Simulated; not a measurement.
# Charge transition levels of H started midway between two neighbours in cubic perovskite SrZrO3

Supercell of 41 atoms (a = 8.260 Å, b = 8.260 Å, c = 8.260 Å, α = 90.00°, β = 90.00°, γ = 90.00°), the single k point (¼, ¼, ¼) without its symmetry partners, the program with PAW and plane waves, without spin–orbit coupling. Each charge state was relaxed with PBEsol; other functionals are single points on PBEsol atoms; where several starts ran, each row takes the lowest. The valence top and gap of the host come from its small cell on a dense mesh, with the band extrema sought between the mesh points, lined up by the mean potential. Energies hold the monopole and alignment terms (assumed dielectric constant 30) and put the Fermi level at the host's valence top.

PBEsol (host gap 3.31 eV):

```csv
charge,energy less that of q = +1 (eV),moment (μB),nearest atoms to the placed atom or the middle of the vacant sites (Å)
+1,0.000,0 (no spin),"O 1.00, O 1.93, Zr 2.26, O 2.28, Zr 2.39, Sr 2.50"
0*,3.649,1.0,"O 1.00, O 2.07, O 2.09, Zr 2.31, Zr 2.32, Sr 2.50"
−1,5.100,0 (no spin),"O 2.14, Zr 2.17, Zr 2.21, Sr 2.37, O 2.40, O 2.41"
```

Where do the PBEsol transition levels lie? A level (q/q′) is [E(q′) − E(q)]/(q − q′).

Among the charges computed, from the valence top: (+1/−1) at 2.55 eV.

With a host gap of 4.90 eV, estimate where HSE06 puts the levels of the charges +1, 0, −1.

Among the charges computed, from the valence top: (+1/−1) at 3.60 eV. The state 0 is never the lowest among those computed.

HSE06 (host gap 4.90 eV):

| charge | energy less that of q = +1 (eV) | moment (μB) | nearest atoms to the placed atom or the middle of the vacant sites (Å) |
| --- | --- | --- | --- |
| +1 | 0.000 | 0 (no spin) | O 1.00, O 1.93, Zr 2.26, O 2.28, Zr 2.39, Sr 2.50 |
| 0 | 5.032 | 1.0 | O 1.73, Zr 2.08, O 2.17, O 2.24, Sr 2.33, O 2.50 |
| −1 | 7.199 | 0 (no spin) | O 2.14, Zr 2.17, Zr 2.21, Sr 2.37, O 2.40, O 2.41 |

r²SCAN (host gap 3.94 eV):

| charge | energy less that of q = +1 (eV) | moment (μB) | nearest atoms to the placed atom or the middle of the vacant sites (Å) |
| --- | --- | --- | --- |
| +1 | 0.000 | 0 (no spin) | O 1.00, O 1.93, Zr 2.26, O 2.28, Zr 2.39, Sr 2.50 |
| 0 | 4.131 | 1.0 | O 1.73, Zr 2.08, O 2.17, O 2.24, Sr 2.33, O 2.50 |
| −1 | 5.644 | 0 (no spin) | O 2.14, Zr 2.17, Zr 2.21, Sr 2.37, O 2.40, O 2.41 |

Where do the r²SCAN transition levels lie? A level (q/q′) is [E(q′) − E(q)]/(q − q′).

Among the charges computed, from the valence top: (+1/−1) at 2.82 eV. The state 0 is never the lowest among those computed.

By HSE06 the formation energies against the elements at the valence top are -3.80 eV (q = +1), 1.23 eV (q = 0), 3.40 eV (q = −1). Which of these states is stable with the Fermi level 1.23 eV above the valence top?

E(q) + q·E_F gives -2.57 eV (q = +1), 1.23 eV (q = 0), 2.17 eV (q = −1), so q = +1 (charges beyond the list could lie lower).

* the charge sits partly or wholly in a band of the host, so this cell can't place a level with this state, and a match or miss with it says little.

Semilocal functionals tend to spread a hole or an electron that a hybrid traps, and a hybrid on PBEsol atoms lacks the distortion that traps it.

Each state relaxed from few starts and may have missed a lower structure; the structure can change with the charge, also beyond the atoms listed.

The ideal cubic host may itself distort around the defect, which enters these energies.

By PBEsol the host's top filled band at this k point lies 0.17 eV below the valence top and its lowest empty band 0.68 eV above the conduction edge. A charge in those bands shifts the levels by as much, and the point-charge term doesn't apply to it.

Wall-clock times: PBEsol single point (7 runs), 0.3 to 4 s each on 2 to 8 threads, plus one NVIDIA GB200 or GB300 GPU for 4 of the runs; r2SCAN single point (10 runs), 0.6 to 25 s each on 2 to 8 threads, plus one NVIDIA GB200 or GB300 or H100 GPU for 7 of the runs; HSE06 single point (10 runs), 2.8 to 65 s each on 2 to 8 threads, plus one NVIDIA GB200 or GB300 or H100 GPU for 7 of the runs; PBEsol relaxation (3 runs, 41 atoms), 16 to 52 s each on one NVIDIA GB300 or H100 GPU, with 2 to 8 threads. They ran on 2 to 8 threads of AMD EPYC 7R13 or Arm Neoverse V2 (where recorded), plus one NVIDIA GB200 or GB300 or H100 GPU for 21 of the runs. Launch command of the longest: `dft run in.yaml --threads 8 --pin off --max-ram 118750MiB --runs-dir r --events-out ev --progress --plain --backend cuda --devices 0, --max-vram 170GiB`. This isn't a like-for-like benchmark. Some machines were shared, and the program was a development build.
